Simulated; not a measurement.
**MoPt₂, relaxation**

input.yaml:

```yaml
crystal:
  lattice:
    - [4.027638, 0.0, 0.0]
    - [-1.787648, 6.029616, 0.0]
    - [0.0, 0.0, 21.12649299]
  atoms:
    - { symbol: Pt, position: [0.278734, 0.519195, 0.40340207] }
    - { symbol: Pt, position: [0.099003, 0.216987, 0.5035826] }
    - { symbol: Pt, position: [0.930901, 0.863156, 0.59766157] }
    - { symbol: Pt, position: [0.587465, 0.163707, 0.40233843] }
    - { symbol: Pt, position: [0.431253, 0.840647, 0.48813239] }
    - { symbol: Pt, position: [0.245085, 0.517524, 0.59506824] }
    - { symbol: Mo, position: [0.913182, 0.852793, 0.40607265], spin: 2.0 }
    - { symbol: Mo, position: [0.753951, 0.498193, 0.49892711], spin: 2.0 }
    - { symbol: Mo, position: [0.606186, 0.202323, 0.59415463], spin: 2.0 }
kpoints:
  mp_grid: { grid: [5, 3, 1], shift: [0.0, 0.0, 0.0] }
magnetization:
  spin_polarized: true
scf:
  occupations: { method: fermi_dirac }
  lower_state_search: "off"
hamiltonian:
  pseudopotentials: { kind: paw }
  xc: pbe
efield:
  axis: 3
  dipole_correction: true
basis:
  ecutwfc: 420
  fft_grid_basis: typed
relax:
  max_steps: 80
  f_tol: 0.03
output:
  forces: true
  stress: true
  eigenvalues: true
  populations: true
  elf: true
  write_potential: true
  volumetric_format: npy
  dos:
    e_range: [-12, 8]
    de: 0.05
    projected: { site_lists: { Mo: [Mo], Pt: [Pt] } }
    method: { smearing: { sigma: 0.1, scheme: gaussian } }
  write_potential_components: true
  bader: false
checkpoint:
  read: saved_state
```

Launch command:

```bash
dft run input.yaml --threads 2 --pin off --max-ram 4096MiB --backend cpu --events-out ev --progress --plain --runs-dir out
```

Origin of the cell: a slab in vacuum, so it need not be a known compound.

The smearing width isn't typed, so it takes its default of 0.1 eV.

The saved state is a converged single point of the same cell. Its moments changed on the way.

Steps:

```json
{"step": "1", "ΔF (meV/atom)": "0.0", "max force component (eV/Å)": "2.517", "SCF iterations": "17", "step was": "accepted"}
{"step": "2", "ΔF (meV/atom)": "-129.1", "max force component (eV/Å)": "0.665", "SCF iterations": "17", "step was": "accepted"}
{"step": "3", "ΔF (meV/atom)": "-139.1", "max force component (eV/Å)": "0.676", "SCF iterations": "15", "step was": "accepted"}
{"step": "4", "ΔF (meV/atom)": "-147.7", "max force component (eV/Å)": "0.062", "SCF iterations": "8", "step was": "accepted"}
{"step": "5", "ΔF (meV/atom)": "-147.8", "max force component (eV/Å)": "0.035", "SCF iterations": "12", "step was": "accepted"}
{"step": "6", "ΔF (meV/atom)": "-147.8", "max force component (eV/Å)": "0.005", "SCF iterations": "9", "step was": "accepted"}
```

Step 1, with forces in eV/Å:

```xyz
9
Lattice="4.028 0.000 0.000 -1.788 6.030 0.000 0.000 0.000 21.126" Properties=species:S:1:pos:R:3:forces:R:3 pbc="T T T" step=1
Pt    0.195    3.131    8.522   -0.058   -0.003    0.220
Pt    0.011    1.308   10.639    1.043   -2.517   -0.319
Pt    2.206    5.204   12.626   -0.038    0.276   -1.285
Pt    2.073    0.987    8.500   -0.191    0.499    0.493
Pt    0.234    5.069   10.313   -0.613    0.735    1.728
Pt    0.062    3.120   12.572    0.173    0.285   -0.487
Mo    2.153    5.142    8.579    0.477    0.052    1.033
Mo    2.146    3.004   10.541   -0.706    1.036    0.072
Mo    2.080    1.220   12.552   -0.087   -0.362   -1.455
```

Step 2, with forces in eV/Å:

```xyz
9
Lattice="4.028 0.000 0.000 -1.788 6.030 0.000 0.000 0.000 21.126" Properties=species:S:1:pos:R:3:forces:R:3 pbc="T T T" step=2
Pt    0.185    3.159    8.588   -0.195    0.288    0.483
Pt    0.066    1.133   10.587   -0.051   -0.104   -0.142
Pt    2.206    5.218   12.479   -0.031   -0.257   -0.223
Pt    2.060    1.032    8.579   -0.007    0.196    0.221
Pt    0.187    5.140   10.478    0.006   -0.104    0.392
Pt    0.079    3.121   12.482    0.148   -0.221   -0.535
Mo    2.172    5.165    8.733    0.217   -0.133    0.366
Mo    2.129    3.045   10.539   -0.069    0.665   -0.039
Mo    2.077    1.173   12.379   -0.018   -0.330   -0.522
```

Step 3, with forces in eV/Å:

```xyz
9
Lattice="4.028 0.000 0.000 -1.788 6.030 0.000 0.000 0.000 21.126" Properties=species:S:1:pos:R:3:forces:R:3 pbc="T T T" step=3
Pt    0.137    3.231    8.702   -0.083   -0.189   -0.489
Pt    0.053    1.104   10.551   -0.072    0.202    0.003
Pt    2.211    5.139   12.428   -0.059   -0.023    0.249
Pt    2.057    1.094    8.650    0.022    0.137   -0.250
Pt    0.192    5.158   10.541    0.007   -0.196   -0.185
Pt    0.114    3.047   12.372    0.022    0.088    0.538
Mo    2.194    5.181    8.800    0.088   -0.292   -0.443
Mo    2.126    3.135   10.548    0.127   -0.040   -0.100
Mo    2.077    1.097   12.253   -0.052    0.314    0.676
```

Step 4, with forces in eV/Å:

```xyz
9
Lattice="4.028 0.000 0.000 -1.788 6.030 0.000 0.000 0.000 21.126" Properties=species:S:1:pos:R:3:forces:R:3 pbc="T T T" step=4
Pt    0.126    3.213    8.650   -0.010   -0.023   -0.020
Pt    0.047    1.111   10.557    0.027    0.000   -0.002
Pt    2.199    5.140   12.452   -0.008   -0.004   -0.025
Pt    2.070    1.119    8.623    0.006    0.021    0.034
Pt    0.194    5.153   10.520   -0.017   -0.010    0.004
Pt    0.119    3.050   12.427    0.006    0.034    0.022
Mo    2.205    5.146    8.763   -0.003   -0.026    0.062
Mo    2.137    3.133   10.539   -0.012   -0.008   -0.014
Mo    2.064    1.121   12.312    0.010    0.016   -0.060
```

Step 5, with forces in eV/Å:

```xyz
9
Lattice="4.028 0.000 0.000 -1.788 6.030 0.000 0.000 0.000 21.126" Properties=species:S:1:pos:R:3:forces:R:3 pbc="T T T" step=5
Pt    0.123    3.210    8.647   -0.004    0.003    0.001
Pt    0.059    1.112   10.558   -0.035    0.009    0.007
Pt    2.187    5.137   12.448    0.006   -0.011   -0.003
Pt    2.083    1.126    8.628   -0.010    0.013    0.007
Pt    0.184    5.151   10.519    0.035   -0.002   -0.010
Pt    0.118    3.054   12.430    0.006   -0.007   -0.002
Mo    2.193    5.139    8.770    0.024   -0.015   -0.004
Mo    2.134    3.132   10.539    0.007   -0.002   -0.004
Mo    2.078    1.126   12.305   -0.028    0.013    0.008
```

Step 6, with forces in eV/Å:

```xyz
9
Lattice="4.028 0.000 0.000 -1.788 6.030 0.000 0.000 0.000 21.126" Properties=species:S:1:pos:R:3:forces:R:3 pbc="T T T" step=6
Pt    0.122    3.209    8.647    0.002    0.003   -0.002
Pt    0.053    1.111   10.559    0.001    0.002   -0.004
Pt    2.192    5.135   12.448    0.001    0.000   -0.002
Pt    2.078    1.128    8.629   -0.001    0.001    0.002
Pt    0.190    5.152   10.517   -0.002   -0.002    0.005
Pt    0.120    3.054   12.429   -0.001   -0.003    0.002
Mo    2.200    5.138    8.770    0.000    0.000   -0.004
Mo    2.135    3.132   10.538    0.000    0.000    0.000
Mo    2.070    1.126   12.307    0.000    0.000    0.002
```

```
Free energy lowered by  : 147.8 meV/atom
Final pressure          : -2.44 GPa
Relaxation steps listed : 6
```

Caveats: a starting moment was lost; no moments, though an odd count or open d shells may carry them; no spin-orbit coupling, though heavy elements are present; stress and pressure are means over slab and vacuum; the SCF threshold is looser than advised for a stress; the exchange-correlation potential is rough where the density is thin; the k mesh is coarse if the cell is a metal.

Time: 13 min on 2 threads of Arm Neoverse V2, on a shared host, peak memory 1.2 GiB, from a saved density.
